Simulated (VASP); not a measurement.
# BeTe: G0W0 on PBE, by k mesh and long-wave term of the screening

BeTe, F-43m (no. 216), 2 atoms in the cell. PBE, GW; PAW potentials Te_GW, Be_GW (PBE set).

| k mesh | Long-wave term of the screening | Quasiparticle gap on the mesh (eV) | Gap of the starting point on the mesh (eV) | Quasiparticle gap at the zone centre (eV) | Starting gap at the zone centre (eV) | Correction of the gap between the band edges on the mesh (eV) |
|---|---|---|---|---|---|---|
| 3 × 3 × 3 | perturbation theory (k.p) | 2.92 | 2.14 | 4.51 | 3.54 | 0.79 |
| 3 × 3 × 3 | finite differences along k (LPEAD) | ? | ? | ? | ? | ? |
| 4 × 4 × 4 | perturbation theory (k.p) | 2.61 | 1.84 | 4.56 | 3.56 | 0.78 |
| 4 × 4 × 4 | finite differences along k (LPEAD) | 2.72 | 1.84 | 4.66 | 3.56 | 0.88 |
| 6 × 6 × 6 | perturbation theory (k.p) | 2.65 | 1.85 | 4.59 | 3.57 | 0.80 |
| 6 × 6 × 6 | finite differences along k (LPEAD) | 2.67 | 1.85 | 4.61 | 3.57 | 0.82 |

What would be expected in the open row?

Answer: Quasiparticle gap on the mesh (eV): 3.15, Gap of the starting point on the mesh (eV): 2.14, Quasiparticle gap at the zone centre (eV): 4.74, Starting gap at the zone centre (eV): 3.54, Correction of the gap between the band edges on the mesh (eV): 1.01.

Limits: spin-orbit coupling is left out, which can change the gap by several tenths of an eV or more with Te; rows 1, 2: the gaps are those between levels on the mesh, so a band edge that lies off it isn't seen; an odd mesh misses the points of the zone boundary, where band edges often lie; rows 3, 4, 5, 6: the gaps are those between levels on the mesh, so a band edge that lies off it isn't seen.

## Input of the first row

INCAR.step1:
```
PREC = Accurate
ENCUT = 300
ISMEAR = 0
SIGMA = 0.05
LASPH = True
LREAL = False
GGA = PE
ALGO = Normal
EDIFF = 1E-8
NELM = 150
LWAVE = True
LCHARG = False
KPAR = 4
```

INCAR.step2, as INCAR.step1 but for:
```
- ALGO = Normal
- NELM = 150
+ ALGO = Exact
+ NELM = 1
+ ISTART = 1
+ NBANDS = 116
+ LOPTICS = True
```

INCAR.step3:
```
PREC = Accurate
ENCUT = 300
ISMEAR = 0
SIGMA = 0.05
LASPH = True
LREAL = False
GGA = PE
ALGO = EVGW0
NBANDS = 116
NBANDSGW = 8
ENCUTGW = 130
NOMEGA = 50
PRECFOCK = Fast
ISTART = 1
LWAVE = False
LCHARG = False
NELMGW = 1
OMEGAMAX = 20
KPAR = 4
```

KPOINTS:
```
k-points
0
Gamma
  3 3 3
```

POSCAR:
```
BeTe
1.0
    0.0000000000      2.7700000000      2.7700000000
    2.7700000000      0.0000000000      2.7700000000
    2.7700000000      2.7700000000      0.0000000000
Te Be
1 1
Direct
    0.7500000000      0.7500000000      0.7500000000
    0.0000000000      0.0000000000      0.0000000000
```

Commands (each step's output is kept before the next begins):
```
cat potpaw_PBE.64/Te_GW/POTCAR potpaw_PBE.64/Be_GW/POTCAR > POTCAR
cp INCAR.step1 INCAR
mpirun -np 4 vasp_std > vasp.out
cp INCAR.step2 INCAR
mpirun -np 4 vasp_std > vasp.out
cp INCAR.step3 INCAR
mpirun -np 4 vasp_std > vasp.out
```

Changes of the last row against the first:
```
(step 2)
+ LPEAD = True
(KPOINTS)
-  3 3 3
+  6 6 6
```

VASP 6.6.1 took 7.3 s on 4 cores (Intel Xeon Platinum 8559C (Emerald Rapids)), a shared host.
